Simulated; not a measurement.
Computed with DFT PBE, scalar-relativistic, plane waves, PAW. Several structures of MgCd3Se2 were relaxed, and the powder pattern of one of them was computed from 10° to 70° in 2θ (λ = 1.5406 Å; lines under 1 % are left out).

Cu Kα1 powder pattern (kinematic, no thermal factors).
```csv
2θ (°),relative intensity
11.87,100
17.40,9
21.12,63
23.88,24
29.70,20
30.38,2
32.72,21
35.22,77
36.15,24
37.30,38
39.00,10
40.39,2
43.00,29
47.19,1
47.92,1
48.84,13
48.88,2
51.36,51
52.27,7
53.56,8
55.48,4
58.64,5
59.84,3
60.85,1
61.66,7
62.28,2
63.21,13
64.57,7
65.20,1
67.44,5
68.58,7
```

Question: Which structure gives it?
A. Space group P-3m1 (No. 164), trigonal, a = 3.908 Å, c = 10.847 Å. Around Mg lie 6 Se at 2.75 Å, 6 Mg at 3.91 Å and 6 Cd at 4.00 Å; around Cd on a site of symmetry 3m lie 3 Se at 2.85 Å and 3 Cd at 3.09 Å; Se is surrounded by 3 Mg at 2.75 Å and 3 Cd at 2.85 Å; 1 more site not described.
B. Space group P4/mmm (No. 123), tetragonal, a = 3.946 Å, c = 10.041 Å. Around Mg lie 2 Se at 2.50 Å and 8 Cd at 3.21 Å; Cd on a site of symmetry 4mm is surrounded by 4 Se at 2.94 Å, 1 Cd at 3.16 Å, 4 Mg at 3.21 Å and 1 Cd at 3.44 Å; Se is surrounded by 1 Mg at 2.50 Å, 4 Cd at 2.94 Å and 4 Cd at 3.76 Å; 1 more site not described.
C. Space group P-6m2 (No. 187), hexagonal, a = 4.726 Å, c = 7.904 Å. Mg is surrounded by 3 Cd at 2.73 Å and 6 Se at 3.19 Å; around Cd on its first site lie 3 Cd at 2.73 Å and 6 Se at 3.56 Å; Se is surrounded by 3 Mg at 3.19 Å, 3 Cd at 3.19 Å, 1 Se at 3.32 Å and 6 Cd at 3.56 Å; 2 more sites not described.
D. Space group P6/mmm (No. 191), hexagonal, a = 5.880 Å, c = 7.448 Å. Around Mg lie 2 Se at 2.55 Å and 6 Cd at 2.94 Å; Cd is surrounded by 4 Cd at 2.94 Å and 2 Mg at 2.94 Å; Se has 1 Se at 2.35 Å and 1 Mg at 2.55 Å.

Answer: D. Its strongest line, at 2θ = 11.87°, has d = λ/(2 sin θ) = 7.448 Å and is the (0 0 1) reflection of the conventional P6/mmm cell with a = 5.880 Å, c = 7.448 Å. The others have their strongest lines at 31.1° (A); 32.1° (B); 31.4° (C).

The cells needn't be stable.
